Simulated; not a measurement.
Method: DFT PBE, scalar-relativistic, plane waves, PAW. Cutoff 420 eV, Γ-centred meshes of about 0.25 Å⁻¹ or finer for metals and 0.3 Å⁻¹ for insulators (2π included), Gaussian smearing. No spin polarisation.

Temperature and zero-point effects are left out.

Two relaxed structures of Ca3Sn3N2:

A.

```
CELL_PARAMETERS angstrom
5.28786 0.00000 0.00000
0.00000 5.36606 0.00000
0.00000 0.00000 7.27873
ATOMIC_POSITIONS crystal
Ca 0.00000 0.50000 0.50000
Ca 0.50000 0.00000 0.00000
Ca 0.50000 0.00000 0.50000
Sn 0.50000 0.50000 0.75093
Sn 0.50000 0.50000 0.24907
Sn 0.00000 0.50000 0.00000
N 0.00000 0.00000 0.58259
N 0.00000 0.00000 0.41741
```

B.

```
CELL_PARAMETERS angstrom
3.67731 0.00000 0.00000
0.00000 3.67731 0.00000
0.00000 0.00000 13.24561
ATOMIC_POSITIONS crystal
Ca 0.00000 0.00000 0.00000
Ca 0.50000 0.50000 0.81388
Ca 0.50000 0.50000 0.18612
Sn 0.00000 0.00000 0.65554
Sn 0.00000 0.00000 0.34446
Sn 0.50000 0.50000 0.50000
N 0.00000 0.00000 0.81980
N 0.00000 0.00000 0.18021
```

**Question.** Which form is favoured at zero pressure, and by what margin per atom?

**Answer.** B is lower, by 111 meV/atom. A has space group Pmmm (No. 47), 25.8 Å³/atom and no gap on its mesh; B has space group P4/mmm (No. 123), 22.4 Å³/atom and no gap. Counting Ca or Sn atoms around N (for each partner element, those within 1.25 times its shortest distance or 1.15 times the sum of covalent radii, where it is the nearest in units of that sum or under 1.3), A has N 4 and B has N 6. A holds N–N pairs (shortest 1.20 Å); in B the shortest N–N distance is 3.68 Å. The denser one is the lower, and pressure would at first widen the difference. Both come from trial cells of a structure search, whose lowest cell (P-3m1, 22.6 Å³/atom) lies 82 meV/atom below the lower of the two.

With atoms moved at random, B came back. A had no clear such test and can be a saddle point. Some candidate types were left out of the draw beforehand, so a known form may be missing.

Cost: 3 of the runs behind this (PBE cell relaxation; inputs of 8 atoms) needed 55 s to 2.2 min of wall time each, on one thread of Intel Xeon 6975P-C (Granite Rapids). Launch command: `dft run input.yaml --threads 1 --pin off --max-ram 2560MiB --backend cpu --events-out ev --progress --plain --runs-dir out`. The hosts were shared, so the times are rough. The program was a development build.
